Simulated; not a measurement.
# GaN: from a guess to a relaxed structure

The task: take a trial cell of GaN to zero force and stress.

Computed with an electronic-structure code (DFT PBE, scalar-relativistic, plane waves, PAW, unless a step's input says otherwise).

## (1) Starting point

Symmetry: P6_422, No. 181, hexagonal system. Conventional cell: a = 2.951 Å, b = 2.951 Å, c = 6.634 Å, α = 90.00°, β = 90.00°, γ = 120.00°. Around Ga (site symmetry 222) lie 4 N at 1.84 Å. N (site symmetry 222) has 4 Ga at 1.84 Å as nearest neighbours.

Structure file:

```
Ga N
1.0
     2.95126    0.00000    0.00000
    -1.47563    2.55586    0.00000
     0.00000    0.00000    6.63398
Ga N
3 3
Direct
  0.00000 0.50000 0.33333
  0.50000 0.00000 0.00000
  0.50000 0.50000 0.66667
  0.50000 0.50000 0.16667
  0.00000 0.50000 0.83333
  0.50000 0.00000 0.50000
```

The cell is invented: 4-connected net, two elements alternating (P6_422, No. 181). Its size is a rough estimate.

## (2) A first look at the guess

input.yaml reads:

```yaml
crystal:
  lattice:
    - [2.95125524, 0.0, 0.0]
    - [-1.47562762, 2.55586201, 0.0]
    - [0.0, 0.0, 6.63397711]
  atoms:
    - { symbol: Ga, position: [0.0, 0.5, 0.33333333] }
    - { symbol: Ga, position: [0.5, 0.0, 0.0] }
    - { symbol: Ga, position: [0.5, 0.5, 0.66666667] }
    - { symbol: "N", position: [0.5, 0.5, 0.16666667] }
    - { symbol: "N", position: [0.0, 0.5, 0.83333333] }
    - { symbol: "N", position: [0.5, 0.0, 0.5] }
basis:
  ecutwfc: 420
kpoints:
  mp_grid: { grid: [6, 6, 4] }
hamiltonian:
  xc: pbe
scf:
  occupations: { method: gaussian, width: 0.1 }
  lower_state_search: "off"
output:
  forces: true
  stress: true
  eigenvalues: true
```

On the command line:

```sh
> dft run input.yaml --threads 1 --pin off --max-ram 2560MiB --backend cpu --events-out ev --progress --plain --runs-dir out
```

Standard output (excerpt; [...] marks lines left out):

```text
Warning: RAYON_NUM_THREADS=1 ignored (pool sized by the plan → 1); use --threads N
[...]
Pseudopotentials: kind: paw
Pseudopotential: Ga, paw, valence charge 13, recommended cutoff 420 eV (normal), Ga.paw
Pseudopotential: N, paw, valence charge 5, recommended cutoff 420 eV (normal), N.paw
Functional definition: PBE
[...]
Crystal: 6 atoms, lattice volume = 50.040 Å³
Basis set: ecut = 420 eV, 935 PW (Γ), exchange–correlation on 40×40×90 points (8 copies of the dense FFT grid, shifted against one another)
Bands: 33, of which v1, the nominal top of the filled ones, is band 27 counted from 1 (26 counted from 0)
Symmetry: 12 space group operations
Space group: P6422 (ITA 181), of the structure as read, at distance tolerance 3.7e-5 Å
k-points: 21 of 144 (time reversal used)
[...]
SCF iter   1: F=—  HF=-12498.387858 eV  |F-HF|=—  |Δ(HF+E_count)|=         —  Δρ=6.42e-3  dr2=1.15e-2  ethr=1.77e-3  ⟨swp⟩=5.8  Hψ=2895  notcnv=0
[...]
SCF iter   6: F=-12498.385303 eV  HF=-12498.385303 eV  |F-HF|=1.28e-8  |Δ(HF+E_count)|=   6.93e-7  Δρ=1.11e-5  dr2=4.31e-8  ethr=1.85e-10  ⟨swp⟩=4.8  Hψ=3255  notcnv=0
[...]
SCF converged after 6 iterations
Free energy (F): -12498.385303 eV
[...]
E sigma→0 (E₀):  -12498.385303 eV
Fermi energy:    17.171185 eV
[...]
--- Forces (eV/Å), atoms counted from 1 ---
  atom   1  Ga     0.00000000     0.00000000     0.00000000
  atom   2  Ga     0.00000000     0.00000000     0.00000000
  atom   3  Ga     0.00000000     0.00000000     0.00000000
  atom   4  N      0.00000000    -0.00000000     0.00000000
  atom   5  N      0.00000000    -0.00000000     0.00000000
  atom   6  N      0.00000000     0.00000000     0.00000000
[...]
--- Stress (GPa, compression-positive) ---
       73.706511      -0.000000      -0.000000
       -0.000000      73.706511      -0.000000
        0.000000       0.000000     102.956862
  P = ⅓ Tr σ = 83.4566 GPa (834.566 kbar)
--- Band table (eV; the first three rows and the last of 21) ---
[...]
```

It took 3.3 s on 1 thread of Arm Neoverse V1, shared host; peak memory 0.28 GiB.

Read-out: pressure 83.5 GPa, largest force 0.00 eV/Å, gap on this mesh 3.10 eV. A cheap, loose relaxation comes first.

## (3) Rough relaxation on the coarse mesh

Edit input.yaml of step 2 so:

```diff
@@ -25 +25,6 @@
   eigenvalues: true
+relax:
+  adjacent_minimum: "off"
+  f_tol: 0.04
+  max_steps: 70
+  cell: { stress_tol: 0.4 }
```

On the command line:

```sh
> dft run input.yaml --threads 1 --pin off --max-ram 2560MiB --backend cpu --events-out ev --progress --plain --runs-dir out
```

Standard output:

```text
Warning: RAYON_NUM_THREADS=1 ignored (pool sized by the plan → 1); use --threads N
Engine: dft, aarch64-unknown-linux-gnu
[... 4 set-up lines as earlier in the session ...]
  parameter kappa = 0.804
  parameter beta = 0.06672455060314922
  exchange = pbe_x(kappa = kappa, mu = beta*pi^2/3)
  correlation = pbe_c(beta = beta)
Crystal: 6 atoms, lattice volume = 50.040 Å³
Basis set: ecut = 420 eV, 935 PW (Γ), exchange–correlation on 40×40×90 points (8 copies of the dense FFT grid, shifted against one another)
Bands: 33, of which v1, the nominal top of the filled ones, is band 27 counted from 1 (26 counted from 0)
[... 2 set-up lines as earlier in the session ...]
k-points: 21 of 144 (time reversal used)
Non-local potential: Ga, projectors of the file, l = 0: 2, l = 1: 2, l = 2: 3, l = 3: 1
Non-local potential: N, projectors of the file, l = 0: 2, l = 1: 2, l = 2: 1
PAW form: soft (Blöchl's): semilocal exchange-correlation on the pseudo side does not see the compensation charge
PAW one-centre angular grid: Ga, 590 points (default); XC on 64 Gauss nodes
PAW one-centre angular grid: N, 110 points (default); XC on 64 Gauss nodes
Initial density: superposition of atomic densities (neutral atoms: chi_scale 0, normalization atom), corrected by the library's trained network
Initial wavefunctions: pseudopotential atomic-orbital guess
Functional: x = pbe(κ = 0.804, μ = 0.2195149727645171), c = pbe(β = 0.06672455060314922)
SCF iter   1: F=—  HF=-12498.387858 eV  |F-HF|=—  |Δ(HF+E_count)|=         —  Δρ=6.42e-3  dr2=1.15e-2  ethr=1.77e-3  ⟨swp⟩=5.8  Hψ=2895  notcnv=0
preconditioner: auto → Resta (q_TF=auto, 2.763 Å⁻¹)  ε∞=5.6  [insulator: Δε(μ)=3.087 eV  Ē_g=18.048 eV  σ=0.100 eV  W_gap=1.00  n_scr=22 (ndim 8)  ℏωp=38.6 eV  f_vac=0.000  D(μ)=0.00/eV (n_scr^D=0)  ε∞_Penn≈5.6]
SCF iter   2: F=—  HF=-12498.385590 eV  |F-HF|=—  |Δ(HF+E_count)|=   2.27e-3  Δρ=2.95e-3  dr2=2.11e-3  ethr=2.14e-5  ⟨swp⟩=2.0  Hψ=1186  notcnv=0
SCF iter   3: F=—  HF=-12498.385302 eV  |F-HF|=—  |Δ(HF+E_count)|=   2.88e-4  Δρ=7.48e-4  dr2=2.05e-4  ethr=3.90e-6  ⟨swp⟩=2.4  Hψ=1238  notcnv=0
SCF iter   4: F=—  HF=-12498.385292 eV  |F-HF|=—  |Δ(HF+E_count)|=   9.36e-6  Δρ=3.08e-4  dr2=2.14e-5  ethr=3.80e-7  ⟨swp⟩=2.0  Hψ=1226  notcnv=0
SCF iter   5: F=—  HF=-12498.385303 eV  |F-HF|=—  |Δ(HF+E_count)|=   1.03e-5  Δρ=1.19e-4  dr2=2.86e-6  ethr=3.97e-8  ⟨swp⟩=2.0  Hψ=1220  notcnv=0
SCF iter   6: F=-12498.385303 eV  HF=-12498.385303 eV  |F-HF|=1.29e-8  |Δ(HF+E_count)|=   6.93e-7  Δρ=1.11e-5  dr2=4.31e-8  ethr=1.85e-10  ⟨swp⟩=6.8  Hψ=3663  notcnv=0
SCF 1 converged in 6 iterations: F = -12498.385303 eV  dr2 = 4.31e-8
relax step   1: F+E_penalty+E_count = -12498.38530344 eV  Δ(F+E_penalty+E_count) = +0.000e0 eV  max|allowed force component| = 4.260e-17 eV/Å  Δτ_max = 0.0000 Å  P = +83.457 GPa  Ω = 50.040 Å³  (6 SCF iters, dr2 threshold 1.00e-7 eV, accepted)
Crystal: 6 atoms, lattice volume = 55.570 Å³
Basis set: ecut = 420 eV, 1079 PW (Γ), exchange–correlation on 40×40×90 points (8 copies of the dense FFT grid, shifted against one another)
Initial density: handed on by an earlier stage of this run
Initial wavefunctions: those handed on with the density
iter 1 solved again at ethr=7.84e-4 eV; its pass at ethr=3.10e-3 eV (dr2=4.23e-1 eV) is discarded
SCF iter   1: F=—  HF=-12500.612375 eV  |F-HF|=—  |Δ(HF+E_count)|=         —  Δρ=2.73e-2  dr2=4.25e-1  ethr=7.84e-4  ⟨swp⟩=1.0  Hψ=3955  notcnv=0
preconditioner: auto → Resta (q_TF=auto, 2.715 Å⁻¹)  ε∞=5.5  [insulator: Δε(μ)=2.173 eV  Ē_g=17.210 eV  σ=0.100 eV  W_gap=1.00  n_scr=24 (ndim 8)  ℏωp=36.6 eV  f_vac=0.000  D(μ)=0.00/eV (n_scr^D=0)  ε∞_Penn≈5.5]
SCF iter   2: F=—  HF=-12500.493700 eV  |F-HF|=—  |Δ(HF+E_count)|=   1.19e-1  Δρ=5.98e-3  dr2=1.86e-2  ethr=7.84e-4  ⟨swp⟩=2.0  Hψ=1000  notcnv=0
SCF iter   3: F=—  HF=-12500.492496 eV  |F-HF|=—  |Δ(HF+E_count)|=   1.20e-3  Δρ=3.17e-3  dr2=2.74e-3  ethr=3.44e-5  ⟨swp⟩=2.0  Hψ=1255  notcnv=0
SCF iter   4: F=—  HF=-12500.493191 eV  |F-HF|=—  |Δ(HF+E_count)|=   6.95e-4  Δρ=1.00e-3  dr2=3.86e-4  ethr=5.08e-6  ⟨swp⟩=2.0  Hψ=1182  notcnv=0
SCF iter   5: F=—  HF=-12500.492832 eV  |F-HF|=—  |Δ(HF+E_count)|=   3.59e-4  Δρ=3.06e-4  dr2=3.87e-5  ethr=7.16e-7  ⟨swp⟩=2.0  Hψ=1251  notcnv=0
SCF iter   6: F=—  HF=-12500.493091 eV  |F-HF|=—  |Δ(HF+E_count)|=   2.59e-4  Δρ=1.41e-4  dr2=8.05e-6  ethr=7.16e-8  ⟨swp⟩=2.0  Hψ=1257  notcnv=0
SCF iter   7: F=—  HF=-12500.493089 eV  |F-HF|=—  |Δ(HF+E_count)|=   1.34e-6  Δρ=3.97e-5  dr2=6.47e-7  ethr=1.49e-8  ⟨swp⟩=2.0  Hψ=870  notcnv=0
SCF iter   8: F=-12500.493089 eV  HF=-12500.493089 eV  |F-HF|=3.67e-9  |Δ(HF+E_count)|=   6.32e-8  Δρ=3.13e-6  dr2=3.91e-9  ethr=1.11e-9  ⟨swp⟩=6.6  Hψ=3067  notcnv=0
SCF 2 converged in 8 iterations: F = -12500.493089 eV  dr2 = 3.91e-9
relax step   2: F+E_penalty+E_count = -12500.49308927 eV  Δ(F+E_penalty+E_count) = -2.108e0 eV  max|allowed force component| = 4.552e-16 eV/Å  Δτ_max = 0.0000 Å  P = +37.988 GPa  Ω = 55.570 Å³  energy of the carried Pulay correction = -2.119e-2 eV  (8 SCF iters, dr2 threshold 6.00e-7 eV, accepted)
Crystal: 6 atoms, lattice volume = 61.149 Å³
Basis set: ecut = 420 eV, 1189 PW (Γ), exchange–correlation on 40×40×90 points (8 copies of the dense FFT grid, shifted against one another)
iter 1 solved again at ethr=5.68e-4 eV; its pass at ethr=3.10e-3 eV (dr2=3.07e-1 eV) is discarded
SCF iter   1: F=—  HF=-12501.375409 eV  |F-HF|=—  |Δ(HF+E_count)|=         —  Δρ=2.17e-2  dr2=3.08e-1  ethr=5.68e-4  ⟨swp⟩=1.0  Hψ=3933  notcnv=0
preconditioner: auto → Resta (q_TF=auto, 2.672 Å⁻¹)  ε∞=5.5  [insulator: Δε(μ)=1.494 eV  Ē_g=16.466 eV  σ=0.100 eV  W_gap=1.00  n_scr=24 (ndim 8)  ℏωp=34.9 eV  f_vac=0.000  D(μ)=0.00/eV (n_scr^D=0)  ε∞_Penn≈5.5]
SCF iter   2: F=—  HF=-12501.292658 eV  |F-HF|=—  |Δ(HF+E_count)|=   8.28e-2  Δρ=4.62e-3  dr2=1.14e-2  ethr=5.68e-4  ⟨swp⟩=2.0  Hψ=999  notcnv=0
SCF iter   3: F=—  HF=-12501.293121 eV  |F-HF|=—  |Δ(HF+E_count)|=   4.62e-4  Δρ=2.70e-3  dr2=2.42e-3  ethr=2.11e-5  ⟨swp⟩=2.0  Hψ=1229  notcnv=0
SCF iter   4: F=—  HF=-12501.293754 eV  |F-HF|=—  |Δ(HF+E_count)|=   6.33e-4  Δρ=7.22e-4  dr2=2.25e-4  ethr=4.48e-6  ⟨swp⟩=2.2  Hψ=1276  notcnv=0
SCF iter   5: F=—  HF=-12501.294001 eV  |F-HF|=—  |Δ(HF+E_count)|=   2.47e-4  Δρ=2.78e-4  dr2=2.97e-5  ethr=4.17e-7  ⟨swp⟩=2.5  Hψ=1449  notcnv=0
SCF iter   6: F=—  HF=-12501.294005 eV  |F-HF|=—  |Δ(HF+E_count)|=   4.32e-6  Δρ=9.98e-5  dr2=4.59e-6  ethr=5.50e-8  ⟨swp⟩=2.0  Hψ=1258  notcnv=0
SCF iter   7: F=—  HF=-12501.294005 eV  |F-HF|=—  |Δ(HF+E_count)|=   5.47e-8  Δρ=3.78e-5  dr2=6.51e-7  ethr=8.50e-9  ⟨swp⟩=2.2  Hψ=917  notcnv=0
SCF iter   8: F=-12501.294005 eV  HF=-12501.294005 eV  |F-HF|=5.64e-9  |Δ(HF+E_count)|=   1.16e-8  Δρ=6.88e-6  dr2=1.53e-8  ethr=1.11e-9  ⟨swp⟩=6.2  Hψ=3011  notcnv=0
SCF 3 converged in 8 iterations: F = -12501.294005 eV  dr2 = 1.53e-8
relax step   3: F+E_penalty+E_count = -12501.29400524 eV  Δ(F+E_penalty+E_count) = -8.009e-1 eV  max|allowed force component| = 1.166e-17 eV/Å  Δτ_max = 0.0000 Å  P = +8.867 GPa  Ω = 61.149 Å³  energy of the carried Pulay correction = -4.044e-2 eV  (8 SCF iters, dr2 threshold 6.00e-7 eV, accepted)
[... 12 lines left out ...]
relax step   4: F+E_penalty+E_count = -12501.34971687 eV  Δ(F+E_penalty+E_count) = -5.571e-2 eV  max|allowed force component| = 2.193e-16 eV/Å  Δτ_max = 0.0000 Å  P = +1.299 GPa  Ω = 63.156 Å³  energy of the carried Pulay correction = -4.692e-2 eV  (7 SCF iters, dr2 threshold 6.00e-7 eV, accepted)
[... 12 lines left out ...]
relax step   5: F+E_penalty+E_count = -12501.35039966 eV  Δ(F+E_penalty+E_count) = -6.828e-4 eV  max|allowed force component| = 1.572e-16 eV/Å  Δτ_max = 0.0000 Å  P = +0.051 GPa  Ω = 63.476 Å³  energy of the carried Pulay correction = -4.793e-2 eV  (6 SCF iters, dr2 threshold 6.00e-7 eV, accepted)
[... 12 lines left out ...]
relax step   6: F+E_penalty+E_count = -12501.50129804 eV  Δ(F+E_penalty+E_count) = -1.509e-1 eV  max|allowed force component| = 1.473e-16 eV/Å  Δτ_max = 0.0000 Å  P = +2.966 GPa  Ω = 63.476 Å³  stress off target by 3.36e0 GPa  SCF on the basis re-selected at this cell (its energy is not comparable with the rows above)  (7 SCF iters)
[... 13 lines left out ...]
relax step   7: F+E_penalty+E_count = -12501.50706090 eV  Δ(F+E_penalty+E_count) = -5.763e-3 eV  max|allowed force component| = 2.548e-16 eV/Å  Δτ_max = 0.0000 Å  P = +0.291 GPa  Ω = 64.373 Å³  energy of the carried Pulay correction = -3.256e-3 eV  (6 SCF iters, dr2 threshold 6.00e-7 eV, accepted)
iter 1 solved again at ethr=3.74e-8 eV; its pass at ethr=3.10e-3 eV (dr2=2.02e-5 eV) is discarded
SCF iter   1: F=—  HF=-12501.509669 eV  |F-HF|=—  |Δ(HF+E_count)|=         —  Δρ=4.37e-4  dr2=3.50e-6  ethr=3.74e-8  ⟨swp⟩=3.0  Hψ=4501  notcnv=0
preconditioner: auto → Resta (q_TF=auto, 2.650 Å⁻¹)  ε∞=5.5  [insulator: Δε(μ)=1.212 eV  Ē_g=16.091 eV  σ=0.100 eV  W_gap=1.00  n_scr=24 (ndim 8)  ℏωp=34.0 eV  f_vac=0.000  D(μ)=0.00/eV (n_scr^D=0)  ε∞_Penn≈5.5]
SCF iter   2: F=—  HF=-12501.510128 eV  |F-HF|=—  |Δ(HF+E_count)|=   4.59e-4  Δρ=2.22e-4  dr2=9.04e-7  ethr=6.48e-9  ⟨swp⟩=2.0  Hψ=1170  notcnv=0
SCF iter   3: F=—  HF=-12501.510284 eV  |F-HF|=—  |Δ(HF+E_count)|=   1.55e-4  Δρ=2.30e-5  dr2=1.39e-8  ethr=1.67e-9  ⟨swp⟩=3.0  Hψ=1378  notcnv=0
iter 4 did not close the SCF: its close was put off for the readings that it lacked (scf_convergence_deferred on its scf_iter line)
SCF iter   4: F=-12501.510285 eV  HF=-12501.510285 eV  |F-HF|=3.71e-10  |Δ(HF+E_count)|=   1.54e-6  Δρ=3.26e-6  dr2=3.54e-9  ethr=2.57e-11  ⟨swp⟩=2.0  Hψ=1260  notcnv=0
iter 5 did not close the SCF: its close was put off for the readings that it lacked (scf_convergence_deferred on its scf_iter line)
SCF iter   5: F=-12501.510285 eV  HF=-12501.510285 eV  |F-HF|=5.28e-10  |Δ(HF+E_count)|=   2.24e-9  Δρ=7.35e-7  dr2=1.31e-10  ethr=6.56e-12  ⟨swp⟩=2.0  Hψ=1197  notcnv=0
SCF iter   6: F=-12501.510285 eV  HF=-12501.510285 eV  |F-HF|=4.00e-11  |Δ(HF+E_count)|=  5.78e-10  Δρ=1.54e-7  dr2=4.06e-12  ethr=1.00e-12  ⟨swp⟩=1.3  Hψ=2294  notcnv=0
SCF 8 converged in 6 iterations: F = -12501.510285 eV  dr2 = 4.06e-12
relax step   8: F+E_penalty+E_count = -12501.51028517 eV  Δ(F+E_penalty+E_count) = -3.224e-3 eV  max|allowed force component| = 2.571e-16 eV/Å  Δτ_max = 0.0000 Å  P = +0.301 GPa  Ω = 64.373 Å³  stress off target by 3.68e-1 GPa  SCF on the basis re-selected at this cell (its energy is not comparable with the rows above)  (6 SCF iters)
basis re-selected at this cell: Δ(F+E_penalty+E_count) = -3.224e-3 eV, ΔP = +0.010 GPa vs the last step (what re-selecting the basis moved, of the pressure what is left beyond the Pulay correction that the steps carried, after the strain that the cell walked since its last selection, with what the two solves' SCF thresholds leave and, on support functions, any second-order correction that the steps lacked; it is no measure of the basis error at this ecutwfc). This SCF's stress stands 3.68e-1 GPa from its target on what of the cell is left free (relax.cell.stress_tol is 4.00e-1 GPa) and its largest allowed force component is 2.57e-16 eV/Å (relax.f_tol is 4.00e-2 eV/Å): within both
SCF converged after 6 iterations
Free energy (F): -12501.510285 eV
Harris-Foulkes:  -12501.510285 eV  (|F-HF|=4.00e-11)
Internal energy: -12501.510285 eV  (E = F + TS)
E sigma→0 (E₀):  -12501.510285 eV
Fermi energy:    11.402938 eV
--- Per-component energies (eV) ---
  E_band       = 32.060126
  E_kinetic    = 737.280984
  E_local      = -5477.797432  (includes V_loc(G=0)·N_el)
  E_nonlocal   = 1423.853864
  E_hartree    = 2531.905996
  E_xc         = -385.065838
  E_vxc        = -400.767115  (∫ρ·V_xc dr)
  E_paw        = -6361.897901  (= ΣΔE_a)
  E_vpaw       = -1314.322352  (= ΣTr[D̂ρ^β])
  E_aug_tail   = 0.000122  (compensation charges beyond the density's cutoff)
  E_ewald      = -4969.790080
  E_smearing   = -0.000000  (= −TS)
  E_closure    = -0.000000  (closes the sum)
  Σ components = -12501.510285   (vs F -12501.510285, Δ=0.00e0)
--- Forces (eV/Å), atoms counted from 1 ---
  atom   1  Ga    -0.00000000     0.00000000     0.00000000
  atom   2  Ga    -0.00000000    -0.00000000    -0.00000000
  atom   3  Ga     0.00000000    -0.00000000    -0.00000000
  atom   4  N      0.00000000    -0.00000000    -0.00000000
  atom   5  N     -0.00000000     0.00000000     0.00000000
  atom   6  N      0.00000000    -0.00000000    -0.00000000
  max |Σ_I F_I| component: 1.32e-17 eV/Å
--- Stress (GPa, compression-positive) ---
        0.267945       0.000000      -0.000000
       -0.000000       0.267945       0.000000
       -0.000000       0.000000       0.367787
  P = ⅓ Tr σ = 0.3012 GPa (3.012 kbar)
--- Band table (eV; the first three rows and the last of 21) ---
  k-point 0: bands = ["-5.4995", "-4.1342", "-4.1342", "-3.0372", "-3.0372", "-2.9956", "-2.9534", "-2.9534", "-2.9423", "-2.9412", "-2.9412", "-2.9325", "-2.8669", "-2.8669", "-2.8038", "-2.7280", "-2.4342", "-2.4342", "5.1765", "5.1765", "8.6872", "10.2233", "10.2233", "10.5681", "10.5681", "10.7115", "10.7947", "12.0067", "15.0895", "15.0895", "19.1479", "19.1479", "20.6681"]
  k-point 1: bands = ["-5.3851", "-4.5936", "-3.8497", "-3.1057", "-3.0075", "-2.9915", "-2.9893", "-2.9428", "-2.9358", "-2.9148", "-2.9119", "-2.9086", "-2.8873", "-2.8503", "-2.8012", "-2.7569", "-2.6812", "-2.0270", "3.9855", "6.6777", "8.8158", "9.6857", "9.7506", "10.5482", "10.6148", "10.6403", "10.7640", "12.8260", "14.6742", "15.1910", "18.7543", "20.0254", "20.3121"]
  k-point 2: bands = ["-5.0603", "-5.0603", "-3.7637", "-3.1304", "-3.0136", "-3.0136", "-3.0090", "-2.9193", "-2.9193", "-2.8971", "-2.8967", "-2.8967", "-2.8442", "-2.8330", "-2.8330", "-2.7770", "-2.7770", "-1.7922", "3.4966", "8.2535", "8.2535", "9.1747", "9.1747", "10.5491", "10.6906", "10.6906", "10.7918", "13.8794", "13.8794", "15.1891", "18.6526", "20.2550", "21.4744"]
  k-point 20: bands = ["-4.1993", "-4.1993", "-4.0005", "-3.1573", "-2.9651", "-2.9651", "-2.9623", "-2.9309", "-2.9309", "-2.8815", "-2.8815", "-2.8614", "-2.7491", "-2.7491", "-2.6943", "-1.4763", "-0.7588", "-0.7588", "3.8425", "5.2332", "5.2332", "6.6370", "6.6370", "7.5663", "7.5663", "8.7360", "9.8024", "15.4363", "16.5336", "16.5336", "17.4976", "17.4976", "18.2964"]
--- Relaxed structure (6 steps of the walk, 6 accepted, 2 SCFs on fresh bases) ---
  F+E_penalty+E_count = -12501.51028517 eV   max|allowed force component| = 2.571e-16 eV/Å   (the final SCF, on the basis selected at the relaxed cell)
  cell:  # Å, volume = 64.3730 Å³
    - [3.1624726442549416, -7.816614199237288e-18, 2.1594139943942906e-33]
    - [-1.5812363221274708, 2.7387816486981276, -5.899169700360998e-34]
    - [4.854037298490333e-33, 1.2712954829379441e-33, 7.432236646764039]
  atoms:
    - { symbol: Ga, position: [-8.326672684688674e-17, 0.49999999999999994, 0.3333333333333333] }
    - { symbol: Ga, position: [0.5000000000000001, 7.703719777548943e-34, -3.870840296758749e-35] }
    - { symbol: Ga, position: [0.5, 0.49999999999999994, 0.6666666666666666] }
    - { symbol: N, position: [0.5, 0.49999999999999994, 0.16666666666666666] }
    - { symbol: N, position: [-8.326672684688674e-17, 0.49999999999999994, 0.8333333333333333] }
    - { symbol: N, position: [0.5000000000000001, -3.949843270046636e-35, 0.49999999999999994] }
```

Run time: 36 s. Hardware: 1 thread of Arm Neoverse V1, shared host; peak memory 0.32 GiB.

Step by step:

| step | energy from step 1 (eV/cell) | largest force component (eV/Å) | pressure (GPa) | volume (Å³) |
| --- | --- | --- | --- | --- |
| 1 | 0.0000 | 0.0000 | 83.46 | 50.04 |
| 2 | -2.1078 | 0.0000 | 37.99 | 55.57 |
| 3 | -2.9087 | 0.0000 | 8.87 | 61.15 |
| 4 | -2.9644 | 0.0000 | 1.30 | 63.16 |
| 5 | -2.9651 | 0.0000 | 0.05 | 63.48 |
| 6 | -3.1160 | 0.0000 | 2.97 | 63.48 |
| 7 | -3.1218 | 0.0000 | 0.29 | 64.37 |
| 8 | -3.1250 | 0.0000 | 0.30 | 64.37 |

Step 1 is the start. Steps 6, 8 each repeat the geometry before them on a plane-wave basis chosen anew, so the energy can jump there without any move.

|  | before | after | change |
| --- | --- | --- | --- |
| a (Å) | 2.951 | 3.162 | +7.2 % |
| b (Å) | 2.951 | 3.162 | +7.2 % |
| c (Å) | 6.634 | 7.432 | +12.0 % |
| volume (Å³/atom) | 8.34 | 10.73 | +28.6 % |
| shortest distance (Å) | 1.844 | 2.009 | +8.9 % |
| space group (0.01 Å) | P6_422 | P6_422 | same |

Forces and stress were held to the start's 12 operations: a distortion of lower symmetry was not tested.

[end of part 1 of 2]
